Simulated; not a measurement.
Theory: DFT PBE, scalar-relativistic, plane waves, PAW. Cutoff 420 eV, Γ-centred meshes of about 0.25 Å⁻¹ or finer for metals and 0.3 Å⁻¹ for insulators (2π included), Gaussian smearing. These runs have no spin polarisation.

All energies are static (0 K, no zero-point motion).

Two relaxed structures of B₂RuN₃:

1.

```cif
data_structure
_symmetry_space_group_name_H-M 'Cmc2_1'
_symmetry_Int_Tables_number 36
_cell_length_a 8.3173
_cell_length_b 4.9710
_cell_length_c 4.4419
_cell_angle_alpha 90.000
_cell_angle_beta 90.000
_cell_angle_gamma 90.000
_cell_volume 183.65
loop_
_atom_site_label
_atom_site_type_symbol
_atom_site_symmetry_multiplicity
_atom_site_Wyckoff_symbol
_atom_site_fract_x
_atom_site_fract_y
_atom_site_fract_z
_atom_site_occupancy
B1 B 8 b 0.17609 0.85766 0.50016 1
Ru1 Ru 4 a 0.50000 0.87305 0.48709 1
N1 N 8 b 0.20004 0.85380 0.85566 1
N2 N 4 a 0.50000 0.26918 0.41127 1
```

2.

```cif
data_structure
_symmetry_space_group_name_H-M 'P3m1'
_symmetry_Int_Tables_number 156
_cell_length_a 2.6462
_cell_length_b 2.6462
_cell_length_c 7.4730
_cell_angle_alpha 90.000
_cell_angle_beta 90.000
_cell_angle_gamma 120.000
_cell_volume 45.32
loop_
_atom_site_label
_atom_site_type_symbol
_atom_site_symmetry_multiplicity
_atom_site_Wyckoff_symbol
_atom_site_fract_x
_atom_site_fract_y
_atom_site_fract_z
_atom_site_occupancy
B1 B 1 c 0.66667 0.33333 0.61207 1
B2 B 1 b 0.33333 0.66667 0.32968 1
Ru1 Ru 1 a 0.00000 0.00000 0.98396 1
N1 N 1 c 0.66667 0.33333 0.81875 1
N2 N 1 b 0.33333 0.66667 0.54670 1
N3 N 1 a 0.00000 0.00000 0.26884 1
```

Task: Which form is favoured at zero pressure, and by what margin per atom?

Result: Cell 2 is lower, by 0.34 eV/atom. Cell 1 has B and Ru ordered on wurtzite sites, space group Cmc2_1 (No. 36), 7.7 Å³/atom and no gap on its mesh; cell 2 has B and Ru ordered on zinc blende sites, space group P3m1 (No. 156), 7.6 Å³/atom and no gap. In cell 1, around B lie 4 N at 1.58–1.61 Å; around Ru lie 4 N at 2.00–2.09 Å and 2 Ru at 2.55 Å; N on a site of symmetry 1 has 3 B at 1.58–1.61 Å and 1 Ru at 2.09 Å; 1 more site not described. In cell 2, around B on its first site lie 4 N at 1.54–1.60 Å; Ru is surrounded by 3 N at 1.96 Å, 1 N at 2.13 Å and 6 Ru at 2.65 Å; around N on its first site lie 1 B at 1.54 Å and 3 Ru at 1.96 Å; 3 more sites not described. Both come from trial cells of a structure search.

Trial moments fell under 0.15 μB along the way in Cmc2_1; another start might hold them. With atoms moved at random, cell 2 came back. Cell 1 had no clear such test and can be a saddle point.

Wall time of the runs, where recorded: PBE cell relaxation (3 runs, 6 to 12 atoms), 42 s to 5.8 min each on one thread; PBE phonon run, 4.9 min on 3 threads. They ran on Arm Neoverse V2. Launch command of the longest: `dft run input.yaml --threads 1 --pin off --max-ram 2560MiB --backend cpu --events-out ev --progress --plain --runs-dir out`. This isn't a like-for-like benchmark. The hosts were shared, so the times are rough. The program was a development build.
